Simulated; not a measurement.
The calculation used DFT PBE, scalar-relativistic, plane waves, PAW. Each cell gets a short relaxation within its symmetry: 420 eV, a coarse mesh through Γ, smearing of 0.2 eV, at most 16 steps to 0.08 eV/Å and 0.8 GPa. No spin polarisation. Energies are free energies per atom, good to about 0.1 eV/atom between metallic cells, end volumes are rough, and groups of ends are read at 0.1 Å.

Two trial cells of MgRe, not yet relaxed:

A.

```cif
data_structure
_symmetry_space_group_name_H-M 'P-6m2'
_symmetry_Int_Tables_number 187
_cell_length_a 3.1422
_cell_length_b 3.1422
_cell_length_c 5.0393
_cell_angle_alpha 90.000
_cell_angle_beta 90.000
_cell_angle_gamma 120.000
_cell_volume 43.09
loop_
_atom_site_label
_atom_site_type_symbol
_atom_site_symmetry_multiplicity
_atom_site_Wyckoff_symbol
_atom_site_fract_x
_atom_site_fract_y
_atom_site_fract_z
_atom_site_occupancy
Mg1 Mg 1 a 0.00000 0.00000 0.00000 1
Re1 Re 1 d 0.33333 0.66667 0.50000 1
```

B.

```cif
data_structure
_symmetry_space_group_name_H-M 'I4_1/amd:1'
_symmetry_Int_Tables_number 141
_cell_length_a 5.6412
_cell_length_b 5.6412
_cell_length_c 4.0794
_cell_angle_alpha 90.000
_cell_angle_beta 90.000
_cell_angle_gamma 90.000
_cell_volume 129.82
loop_
_atom_site_label
_atom_site_type_symbol
_atom_site_symmetry_multiplicity
_atom_site_Wyckoff_symbol
_atom_site_fract_x
_atom_site_fract_y
_atom_site_fract_z
_atom_site_occupancy
Mg1 Mg 4 a 0.00000 0.50000 0.25000 1
Re1 Re 4 b 0.00000 0.00000 0.50000 1
```

Problem. Compare their energies before and after the relaxation.

Solution. As given, A is lower by 2.36 eV/atom. Relaxed, B is lower by 0.20 eV/atom, so the order turns round. A goes from P-6m2 at 21.5 Å³/atom to P-6m2 at 16.1 Å³/atom and gains 0.61 eV/atom. B goes from I4_1/amd at 16.2 Å³/atom to Fd-3m at 15.6 Å³/atom and gains 3.17 eV/atom. The closest pair in A goes from Mg–Re at 3.10 Å to Mg–Mg and Re–Re at 2.80 Å. The closest pair in B goes from Mg–Re at 2.04 Å to Mg–Re, Mg–Mg and Re–Re at 2.73 Å. At the end: counting all near atoms (those within 1.25 times the shortest distance at each site; a plus sign parts nearer from farther groups), A has Mg 12, Re 12 and B has Mg 8+6, Re 8+6.

Spin–orbit coupling, which can matter for Re, is left out.

Time and hardware: of two of the runs behind this (PBE cell relaxation; inputs of 2 to 4 atoms), the shorter took 38 s of wall time and the longer 2.9 min, on one thread of Intel Xeon at 2.5 GHz (Skylake/Cascade Lake). Launch command: `dft run input.yaml --threads 1 --pin off --max-ram 2560MiB --backend cpu --events-out ev --progress --plain --runs-dir out`. The hosts were shared with other jobs. The program was a development build.
